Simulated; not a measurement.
**LaN: a single-point run**

Wanted: a converged single-point run for LaN, and a check of what comes out. The structure is shown as the input types it. The cell is built on a prototype (zincblende) and needn't be the phase found in nature.

Computed with an electronic-structure code (density functional or hybrid calculation with the settings of its input, plane waves (as first typed), unless a step's input says otherwise).

3 further runs of the same task are left out: 2 for a known fault of the program, 1 that didn't finish.

### 1 The structure to begin with

Symmetry: F-43m, No. 216, cubic system. The conventional cell has a = 5.605 Å, b = 5.605 Å, c = 5.605 Å, α = 90.00°, β = 90.00°, γ = 90.00°. Around La (site symmetry -43m) lie 4 N at 2.43 Å. N (site symmetry -43m) is surrounded by 4 La at 2.43 Å.

As a file:

```cif
data_structure
_symmetry_space_group_name_H-M 'F-43m'
_symmetry_Int_Tables_number 216
_cell_length_a 5.6048
_cell_length_b 5.6048
_cell_length_c 5.6048
_cell_angle_alpha 90.000
_cell_angle_beta 90.000
_cell_angle_gamma 90.000
_cell_volume 176.07
loop_
_atom_site_label
_atom_site_type_symbol
_atom_site_symmetry_multiplicity
_atom_site_Wyckoff_symbol
_atom_site_fract_x
_atom_site_fract_y
_atom_site_fract_z
_atom_site_occupancy
La1 La 4 a 0.00000 0.00000 0.00000 1
N1 N 4 d 0.25000 0.25000 0.75000 1
```

### 2 Running it

Input file input.yaml:

```yaml
crystal:
  lattice:
    - [0.0, 2.8023844601, 2.8023844601]
    - [2.8023844601, 0.0, 2.8023844601]
    - [2.8023844601, 2.8023844601, 0.0]
  atoms:
    - { symbol: La, position: [0.0, 0.0, 0.0] }
    - { symbol: "N", position: [0.25, 0.25, 0.25] }
kpoints:
  mp_grid: { grid: [6, 6, 6] }
hamiltonian:
  xc: r2scan
scf:
  occupations: { method: fixed }
  n_extra_bands: 4
  convergence: { dr2_threshold: 1.0 }
  max_iter: 54
output:
  forces: true
  stress: true
  eigenvalues: true
```

Run with:

```sh
$ dft run input.yaml --threads 4 --pin off --max-ram 3686MiB --backend cpu --events-out ev --progress --plain --runs-dir out
```

Q: Will this input give a usable result? If not, why, and what should change?

This run ends as converged, with warnings (force scf threshold loose, stress scf threshold loose). Its log warns: «scf.convergence.dr2_threshold = 1e0 eV is looser than this run's default, which is 1e-7 eV or tighter. The error in the forces grows as the threshold's square root ...»

The threshold asked is loose, but the program put off the close and ended at dr2 = 1.2e-7, so little accuracy was lost here.

The test: delete scf.convergence.dr2_threshold (the default then holds).

Of two timed runs behind this (inputs of 2 atoms), the shorter took 2.2 s of wall time and the longer 2.6 s, on 4 threads (processor not recorded). For example: r2SCAN single point, 2.2 s. The program was a development build.
